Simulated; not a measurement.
Al₂BAs₃, ordered on the zincblende lattice (P3m1) with 6 atoms a cell, relaxed with r2SCAN. It is trigonal, P3m1 (No. 156); a = 3.813 Å, c = 9.484 Å in the conventional setting, 19.90 Å³ an atom. Around B lie 4 As at 2.08–2.30 Å; around Al lie 4 As at 2.39–2.46 Å; around Al lie 4 As at 2.39–2.44 Å; around As lie 3 B at 2.30 Å and 1 Al at 2.46 Å; around As lie 4 Al at 2.39–2.44 Å; around As lie 1 B at 2.08 Å and 3 Al at 2.39 Å.

```xyz
6
Lattice="3.8128 0.0000 0.0000 -1.9064 3.3020 0.0000 0.0000 0.0000 9.4845" Properties=species:S:1:pos:R:3 pbc="T T T"
B     0.0000    0.0000    0.0618
Al    1.9064    1.1007    6.4277
Al    0.0000    2.2013    3.0638
As    1.9064    1.1007    8.8907
As    0.0000    2.2013    5.5006
As    0.0000    0.0000    2.1376
```

4 runs of the program on this cell differ in the functional (and in the settings that go with it). Levels are in eV from each run's valence top; v1 is the last filled band, c1 the first empty one.

Run A, mean stress -0.2 GPa (compression positive):

| point | v2 | v1 | c1 | c2 |
| --- | --- | --- | --- | --- |
| Γ | 0.00 | 0.00 | 1.16 | 3.38 |
| M | -1.96 | -1.52 | 1.61 | 2.11 |
| K | -2.35 | -2.08 | 2.68 | 2.76 |

Run B, mean stress 0.0 GPa (compression positive):

| point | v2 | v1 | c1 | c2 |
| --- | --- | --- | --- | --- |
| Γ | 0.00 | 0.00 | 0.71 | 3.03 |
| M | -1.86 | -1.45 | 1.31 | 1.71 |
| K | -2.26 | -1.97 | 2.31 | 2.45 |

Run C, mean stress -0.4 GPa (compression positive):

| point | v2 | v1 | c1 | c2 |
| --- | --- | --- | --- | --- |
| Γ | 0.00 | 0.00 | 1.81 | 4.04 |
| M | -2.00 | -1.55 | 2.27 | 2.78 |
| K | -2.38 | -2.12 | 3.35 | 3.43 |

Run D, mean stress +1.9 GPa (compression positive):

| point | v2 | v1 | c1 | c2 |
| --- | --- | --- | --- | --- |
| Γ | 0.00 | 0.00 | 0.46 | 2.50 |
| M | -1.79 | -1.39 | 0.99 | 1.45 |
| K | -2.17 | -1.90 | 2.00 | 2.06 |

Q: Match the runs to PBE, r2SCAN, HSE06, PBE0.

A: A is HSE06, B is r2SCAN, C is PBE0, D is PBE. In order of the gap: PBE 0.46, r2SCAN 0.71, HSE06 1.16, PBE0 1.81 eV.

Spin-unpolarised throughout. Whether this structure exists isn't addressed.

The runs are scalar-relativistic, without spin-orbit coupling.

The program warns that its thresholds are loose for a hybrid's stress.

The meshes of the hybrids are coarse, so their gaps aren't converged to the digits shown.

Wall-clock times with 6 atoms in the input: PBE band structure, 13 s; r2SCAN single point, 22 s; PBE relaxation, 49 s; r2SCAN relaxation, 81 s; HSE06 single point, 88 s; PBE0 single point, 92 s. They ran on 4 threads of Arm Neoverse V1. Launch command: `dft run input.yaml --threads 4 --pin off --max-ram 6451MiB --backend cpu --events-out ev --progress --plain --runs-dir out`. Each time covers all that its run computed. The hosts were shared, so the times are rough. The program was a development build.
